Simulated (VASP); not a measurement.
# Mg2Ge in VASP: work function with PBEsol

Aim: the work function of Mg2Ge with PBEsol.

All numbers are computed with VASP 6.6.1; they aren't measurements. Logs are shortened: lines on timing, memory, paths and dates and some standing lists are left out, and cuts for length are marked.

## Step 1: Starting point

The cell holds a slab with vacuum, 15 atoms: a = 4.497 Å, b = 4.497 Å, c = 30.523 Å, α = 90.00°, β = 90.00°, γ = 120.00°.

The cell was built by a generator and needn't be a form met in nature.

## Step 2: Work function, PBEsol

Contents of INCAR:

```
SYSTEM = Mg2Ge
PREC     = Accurate       ! precision mode
ENCUT    = 520            ! plane-wave cutoff, eV
EDIFF    = 1E-6           ! SCF threshold, eV
ISMEAR   = 0              ! smearing method
SIGMA    = 0.03           ! smearing width, eV
LREAL    = .FALSE.        ! projectors in reciprocal space
LASPH    = .TRUE.         ! aspherical terms in the spheres
NELM     = 80             ! most SCF steps
ALGO     = Fast           ! electronic algorithm
ISIF     = 2              ! what is computed and relaxed
LWAVE    = .FALSE.        ! write WAVECAR
LCHARG   = .TRUE.         ! write CHGCAR
LDIPOL   = .TRUE.       
IDIPOL   = 3            
DIPOL    = 0.5 0.5 0.500
GGA      = PS             ! functional
LVHAR    = .TRUE.       
LVACPOTAV= .TRUE.       
KPAR     = 4
```

Contents of KPOINTS:

```
regular mesh
0
G
  7 7 1
  0 0 0
```

Contents of POSCAR:

```
Mg2Ge                                   
1.0
    4.4971142800      0.0000000000      0.0000000000
   -2.2485571400      3.8946151900      0.0000000000
    0.0000000000      0.0000000000     30.5234075400
  Mg              Ge            
    10     5
Direct
     0.0000000000000000    0.0000000000000000    0.2344984725710270
     0.3333330000000032    0.6666669999999968    0.2895680872696584
     0.6666669999999968    0.3333330000000032    0.3484863521987701
     0.0000000000000000    1.0000000000000000    0.4094008486144024
     0.3333330000000032    0.6666669999999968    0.4698291871480356
     0.6666669999999968    0.3333330000000032    0.5301708128519643
     0.0000000000000000    0.0000000000000000    0.5906024213855982
     0.3333330000000032    0.6666669999999968    0.6515136478012300
     0.6666669999999968    0.3333330000000032    0.7104351827303352
     0.0000000000000000    0.0000000000000000    0.7655015274289728
     0.6666669999999968    0.3333330000000032    0.2563804197368977
     0.3333330000000032    0.6666669999999968    0.3794285835831127
     0.0000000000000000    0.0000000000000000    0.5000016400000007
     0.6666669999999968    0.3333330000000032    0.6205714164168870
     0.3333330000000032    0.6666669999999968    0.7436195802631024
```

Potentials or basis: VASP PAW PBE potentials, release 64 (Mg, Ge_d).

Launch:

```bash
cat potpaw_PBE.64/Mg/POTCAR potpaw_PBE.64/Ge_d/POTCAR > POTCAR
mpirun -np 4 vasp_std > vasp.out
```

OUTCAR:

```text
SYSTEM = Mg2Ge
   PREC = Accurate
   ENCUT = 520
   EDIFF = 1E-6
   ISMEAR = 0
   LREAL = .FALSE.
   LASPH = .TRUE.
   NELM = 80
   ISIF = 2
   GGA = PS

 ion  position               nearest neighbor table
   1  0.000  0.000  0.234-  11 2.68  11 2.68  11 2.68   2 3.09   2 3.09   2 3.09
   2  0.333  0.667  0.290-  12 2.74  11 2.79  11 2.79  11 2.79   1 3.09   1 3.09   1 3.09   3 3.16
                             3 3.16   3 3.16
   3  0.667  0.333  0.348-  12 2.76  12 2.76  12 2.76  11 2.81   2 3.16   2 3.16   2 3.16   4 3.19
                             4 3.19   4 3.19
   4  0.000  0.000  0.409-  12 2.75  12 2.75  12 2.75  13 2.77   5 3.18   5 3.18   5 3.18   3 3.19
                             3 3.19   3 3.19
   5  0.333  0.667  0.470-  13 2.75  13 2.75  13 2.75  12 2.76   6 3.18   6 3.18   6 3.18   4 3.18
                             4 3.18   4 3.18
   6  0.667  0.333  0.530-  13 2.75  13 2.75  13 2.75  14 2.76   5 3.18   5 3.18   5 3.18   7 3.18
                             7 3.18   7 3.18
   7  0.000  0.000  0.591-  14 2.75  14 2.75  14 2.75  13 2.77   6 3.18   6 3.18   6 3.18   8 3.19
                             8 3.19   8 3.19
   8  0.333  0.667  0.652-  14 2.76  14 2.76  14 2.76  15 2.81   9 3.16   9 3.16   9 3.16   7 3.19
                             7 3.19   7 3.19
   9  0.667  0.333  0.710-  14 2.74  15 2.79  15 2.79  15 2.79  10 3.09  10 3.09  10 3.09   8 3.16
                             8 3.16   8 3.16
  10  0.000  0.000  0.766-  15 2.68  15 2.68  15 2.68   9 3.09   9 3.09   9 3.09
  11  0.667  0.333  0.256-   1 2.68   1 2.68   1 2.68   2 2.79   2 2.79   2 2.79   3 2.81
  12  0.333  0.667  0.379-   2 2.74   4 2.75   4 2.75   4 2.75   5 2.76   3 2.76   3 2.76   3 2.76

  13  0.000  0.000  0.500-   6 2.75   6 2.75   6 2.75   5 2.75   5 2.75   5 2.75   7 2.77   4 2.77

  14  0.667  0.333  0.621-   9 2.74   7 2.75   7 2.75   7 2.75   6 2.76   8 2.76   8 2.76   8 2.76

  15  0.333  0.667  0.744-  10 2.68  10 2.68  10 2.68   9 2.79   9 2.79   9 2.79   8 2.81

  LATTYP: Found a hexagonal cell.
 ALAT       =     4.4971142800
 C/A-ratio  =     6.7873319732

  Lattice vectors:

 A1 = (   4.4971142800,   0.0000000000,   0.0000000000)
 A2 = (  -2.2485571400,   3.8946151900,   0.0000000000)
 A3 = (   0.0000000000,   0.0000000000,  30.5234075400)

Analysis of symmetry for initial positions (statically):
=====================================================================
 Subroutine PRICEL returns:
 Original cell was already a primitive cell.

 Routine SETGRP: Setting up the symmetry group for a
 hexagonal supercell.

 Subroutine GETGRP returns: Found 12 space group operations
 (whereof 12 operations were pure point group operations)
 out of a pool of 24 trial point group operations.

The static configuration has the point symmetry D_3d.

Analysis of symmetry for dynamics (positions and initial velocities):
=====================================================================
 Subroutine PRICEL returns:
 Original cell was already a primitive cell.

 Routine SETGRP: Setting up the symmetry group for a
 hexagonal supercell.

 Subroutine GETGRP returns: Found 12 space group operations
 (whereof 12 operations were pure point group operations)
 out of a pool of 24 trial point group operations.

The dynamic configuration has the point symmetry D_3d.

 Subroutine INISYM returns: Found 12 space group operations
 (whereof 12 operations are pure point group operations),
 and found     1 'primitive' translations

----------------------------------------------------------------------------------------

                                     Primitive cell

  volume of cell :     534.6031

  direct lattice vectors                    reciprocal lattice vectors
     4.497114280  0.000000000  0.000000000     0.222364818  0.128382388  0.000000000
    -2.248557140  3.894615190  0.000000000     0.000000000  0.256764777  0.000000000
     0.000000000  0.000000000 30.523407540     0.000000000  0.000000000  0.032761742

  length of vectors
     4.497114280  4.497114263 30.523407540     0.256764776  0.256764777  0.032761742

  position of ions in fractional coordinates (direct lattice)
     0.000000000  0.000000000  0.234498473
     0.333333000  0.666667000  0.289568087
     0.666667000  0.333333000  0.348486352
     0.000000000  0.000000000  0.409400849
     0.333333000  0.666667000  0.469829187
     0.666667000  0.333333000  0.530170813
     0.000000000  0.000000000  0.590602421
     0.333333000  0.666667000  0.651513648
     0.666667000  0.333333000  0.710435183
     0.000000000  0.000000000  0.765501527
     0.666667000  0.333333000  0.256380420
     0.333333000  0.666667000  0.379428584
[... 25 lines left out ...]

Automatic generation of k-mesh.
 Grid dimensions read from file:
 generate k-points for:    7    7    1

 Generating k-lattice:

  Cartesian coordinates                     Fractional coordinates (reciprocal lattice)
     0.031766403  0.018340341  0.000000000     0.142857143 -0.000000000  0.000000000
     0.000000000  0.036680682  0.000000000     0.000000000  0.142857143  0.000000000
     0.000000000  0.000000000  0.032761742     0.000000000  0.000000000  1.000000000

  Length of vectors
     0.036680682  0.036680682  0.032761742

  Shift w.r.t. Gamma in fractional coordinates (k-lattice)
     0.000000000  0.000000000  0.000000000

 Subroutine IBZKPT returns following result:
 ===========================================

 Found      8 irreducible k-points:

 Following reciprocal coordinates:
            Coordinates               Weight
  0.000000  0.000000  0.000000      1.000000
  0.142857  0.000000  0.000000      6.000000
  0.285714  0.000000  0.000000      6.000000
  0.428571 -0.000000  0.000000      6.000000
  0.142857  0.142857  0.000000      6.000000
  0.285714  0.142857  0.000000     12.000000
  0.428571  0.142857  0.000000      6.000000
  0.285714  0.285714  0.000000      6.000000
   k-points           NKPTS =      8   k-points in BZ     NKDIM =      8   number of bands    NBANDS=     54
   number of dos      NEDOS =    301   number of ions     NIONS =     15
   total plane-waves  NPLWV = 311040
   dimension x,y,z NGX =    36 NGY =   36 NGZ =  240
   dimension x,y,z NGXF=    72 NGYF=   72 NGZF=  480
   ions per type =              10   5
   NGX,Y,Z   is equivalent  to a cutoff of  13.31, 13.31, 13.07 a.u.
   NGXF,Y,Z  is equivalent  to a cutoff of  26.62, 26.62, 26.14 a.u.
 SYSTEM =  Mg2Ge
   PREC   = accura    normal or accurate (medium, high low for compatibility)
   ISTART =      0    job   : 0-new  1-cont  2-samecut
   ICHARG =      2    charge: 1-file 2-atom 10-const
   ISPIN  =      1    spin polarized calculation?
   LNONCOLLINEAR =      F non collinear calculations
   LSORBIT =      F    spin-orbit coupling
   LASPH  =      T    aspherical Exc in radial PAW
   ENCUT  =  520.0 eV  38.22 Ry    6.18 a.u.   8.36  8.36 56.75*2*pi/ulx,y,z
   NELM   =     80;   NELMIN=  2; NELMDL= -5     # of ELM steps
   EDIFF  = 0.1E-05   stopping-criterion for ELM
   LREAL  =      F    real-space projection
   EDIFFG = 0.1E-04   stopping-criterion for IOM
   NSW    =      0    number of steps for IOM
   IBRION =     -1    ionic relax: 0-MD 1-quasi-New 2-CG
   NFREE  =      0    steps in history (QN), initial steepest desc. (CG)
   ISIF   =      2    stress and relaxation
   ISYM   =      2    0-nonsym 1-usesym 2-fastsym
   POTIM  = 0.5000    time-step for ionic-motion
   TEBEG  =    0.0;   TEEND  =   0.0 temperature during run
   PSTRESS=    0.0 pullay stress
   NELECT =      90.0000    total number of electrons
   NUPDOWN=      -1.0000    fix difference up-down
   EMIN   =  10.00;   EMAX   =-10.00  energy-range for DOS
   EFERMI =   0.00;   METHOD = LEGACY
   ISMEAR =     0;   SIGMA  =   0.03  broadening in eV -4-tet -1-fermi 0-gaus
   EFERMI_NEDOS =   21; number of points for ismear=-14 and -15
   IALGO  =     68    algorithm
   IMIX   =      4    mixing-type and parameters
     AMIX     =   0.40;   BMIX     =  1.00
     AMIX_MAG =   1.60;   BMIX_MAG =  1.00
  volume/ion in A,a.u.               =      35.64       240.51
  Fermi-wavevector in a.u.,A,eV,Ry     =   0.903952  1.708221 11.117708  0.817128
  Thomas-Fermi vector in A             =   2.027339
   LORBIT       =      0    0 simple, 1 ext, 2 COOP (PROOUT), +10 PAW based schemes
   GGA     = PS    functional components
   LHFCALC =     F    Hartree Fock is set to
   AEXX    =    0.0000 exact exchange contribution
   IVDW    =     0    specifies the selected vdW correction
   LEPSILON=     F    determine dielectric tensor
   LRPA    =     F    only Hartree local field effects (RPA)
 non-spin polarized calculation
 RMM-DIIS sequential band-by-band and
 Gauss-broadening in eV      SIGMA  =   0.03
  energy-cutoff  :      520.00
  volume of cell :      534.60
 maximum number of plane-waves:     14483
 NGX is ok and might be reduce to    36
   NGX = 17   NGY = 17   NGZ =113

 number of electron      90.0000035 magnetization

 dipolmoment           0.000000      0.000000     -0.000675 electrons x Angstroem

 Free energy of the ion-electron system (eV)
  ---------------------------------------------------
  ext. energy  EPLUGINS =         0.00000000
  ---------------------------------------------------
  free energy    TOTEN  =       -44.79464018 eV

  energy without entropy =      -44.79464018  energy(sigma->0) =      -44.79464018

 E-fermi :   0.9344     XC(G=0):  -6.0515

 val. band max:        0.8072242891   @ k =   0.0000   0.0000   0.0000
 cond. band min:       1.2092027213   @ k =   0.4286  -0.0000   0.0000
 fundamental gap:      0.4019784322
 Fermi energy:         0.9343823561

 k-point     1 :       0.0000    0.0000    0.0000
  band No.  band energies     occupation
      1     -22.8190      2.00000
      2     -22.8181      2.00000
      3     -22.8181      2.00000
      4     -22.8124      2.00000
      5     -22.8115      2.00000
      6     -22.8115      2.00000
[... 445 lines left out ...]
     53       3.8526      0.00000
     54       4.5598      0.00000

------------------------ aborting loop because EDIFF is reached ----------------------------------------

  FORCE on cell =-STRESS in cart. coord.  units (eV):
  Direction    XX          YY          ZZ          XY          YZ          ZX
  --------------------------------------------------------------------------------------
  -------------------------------------------------------------------------------------
  Total       -1.2527981     -1.2527981     -0.5665680      0.0000000     -0.0000000      0.0000000
  in kB       -3.7545698     -3.7545698     -1.6979744      0.0000000     -0.0000000      0.0000000
  external PRESSURE =      -3.0690380 kB  Pullay stress =       0.0000000 kB

 VOLUME and BASIS-vectors are now :
 -----------------------------------------------------------------------------
  energy-cutoff  :      520.00
  volume of cell :      534.60
      direct lattice vectors                 reciprocal lattice vectors
     4.497114280  0.000000000  0.000000000     0.222364818  0.128382388  0.000000000
    -2.248557140  3.894615190  0.000000000     0.000000000  0.256764777  0.000000000
     0.000000000  0.000000000 30.523407540     0.000000000  0.000000000  0.032761742

 POSITION                                       TOTAL-FORCE (eV/Angst)
 -----------------------------------------------------------------------------------
      0.00000      0.00000      7.15769         0.000000      0.000000      0.007826
     -0.00000      2.59641      8.83860         0.000000     -0.000000      0.003547
      2.24856      1.29820     10.63699         0.000000     -0.000000      0.005341
      0.00000      0.00000     12.49631         0.000000      0.000000      0.009119
     -0.00000      2.59641     14.34079         0.000000      0.000000      0.001512
      2.24856      1.29820     16.18262         0.000000      0.000000     -0.001512
      0.00000      0.00000     18.02720         0.000000      0.000000     -0.009119
     -0.00000      2.59641     19.88642         0.000000      0.000000     -0.005341
      2.24856      1.29820     21.68490         0.000000      0.000000     -0.003547
      0.00000      0.00000     23.36572         0.000000     -0.000000     -0.007826
      2.24856      1.29820      7.82560        -0.000000      0.000000      0.011851
     -0.00000      2.59641     11.58145        -0.000000      0.000000      0.007811
      0.00000      0.00000     15.26175         0.000000      0.000000      0.000000
      2.24856      1.29820     18.94195         0.000000      0.000000     -0.007811
     -0.00000      2.59641     22.69780         0.000000      0.000000     -0.011851
 -----------------------------------------------------------------------------------
    total drift:                                0.000000     -0.000000     -0.059303

  FREE ENERGIE OF THE ION-ELECTRON SYSTEM (eV)
  ---------------------------------------------------
  free  energy   TOTEN  =       -44.7946401788 eV

  energy  without entropy=      -44.7946401788  energy(sigma->0) =      -44.79464018

 vacuum level on the upper side and lower side of the slab         4.073         4.080
```

Run time: 4.3 min. Hardware: 4 MPI ranks of Intel Xeon Platinum 8259CL at 2.50GHz (Skylake/Cascade Lake), shared host; peak memory 0.76 GiB.

Results:

* Free energy: -44.7946 eV
* Largest force: 0.012 eV/Å
* Band gap on the k mesh: 0.40 eV, indirect (least direct gap 0.81 eV)
* Ionisation potential of the upper face: 3.27 eV

Forces in eV/Å, atoms in the order of the input:
```
Mg   0.000  0.000  0.008
Mg   0.000  0.000  0.004
Mg   0.000  0.000  0.005
Mg   0.000  0.000  0.009
Mg   0.000  0.000  0.002
Mg   0.000  0.000 -0.002
Mg   0.000  0.000 -0.009
Mg   0.000  0.000 -0.005
Mg   0.000  0.000 -0.004
Mg   0.000  0.000 -0.008
Ge   0.000  0.000  0.012
Ge   0.000  0.000  0.008
Ge   0.000  0.000  0.000
Ge   0.000  0.000 -0.008
Ge   0.000  0.000 -0.012
```

Caveat: the PAW data sets were made with another functional, which shifts forces and pressure a little. A hybrid or GW would open this gap; PBEsol tends to underestimate it.
